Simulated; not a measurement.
**Zn5CdSe6: rattling a relaxed structure**

It was reached by relaxing an invented guess, and it needn't be the stable form of this composition.

All numbers below come from an electronic-structure code, DFT PBE, scalar-relativistic, plane waves, PAW. Settings: cutoff 420 eV, Γ-centred mesh 6×6×4 on the computed 12-atom cell, Gaussian smearing of 0.02 eV; no spin polarisation.

The cell below (12 atoms, space group P31m (No. 157)) is relaxed within its symmetry.

```
Zn Cd Se
1.0
     7.10577    0.00000    0.00000
    -3.55289    6.15378    0.00000
     0.00000    0.00000    6.72624
Zn Cd Se
5 1 6
Direct
  0.66667 0.33333 0.00565
  0.33333 0.66667 0.00565
  0.33891 0.00000 0.50466
  0.00000 0.33891 0.50466
  0.66109 0.66109 0.50466
  0.00000 0.00000 0.00636
  0.00000 0.00000 0.40327
  0.66667 0.33333 0.37631
  0.33333 0.66667 0.37631
  0.35267 0.00000 0.87416
  0.00000 0.35267 0.87416
  0.64733 0.64733 0.87416
```

For the test it was strained at random (σ = 1.5 % a component), the atoms were moved at random (σ = 0.10 Å), and all was relaxed again on a coarse 2×3×3 mesh (in the run’s order of axes) with 0.10 eV smearing, with no symmetry imposed.

Problem. What happens?

Solution. It returns, within 1 meV/atom of the unmoved cell on that mesh and with the same symmetry when read at 0.1 Å. So it is stable against the distortions that fit this cell and that this random move excites. Modes that don't fit the cell aren't tested.

Wall times with 12 atoms in the input, where recorded: PBE single point, 2.7 s; PBE cell relaxation (2 runs), 30 to 32 s each. They ran on 4 threads of Intel Xeon 6975P-C (Granite Rapids). Launch command: `dft run input.yaml --threads 4 --pin off --max-ram 8192MiB --backend cpu --events-out ev --progress --plain --runs-dir out`. Each time covers all that its run computed. The hosts were shared with other jobs. The program was a development build.
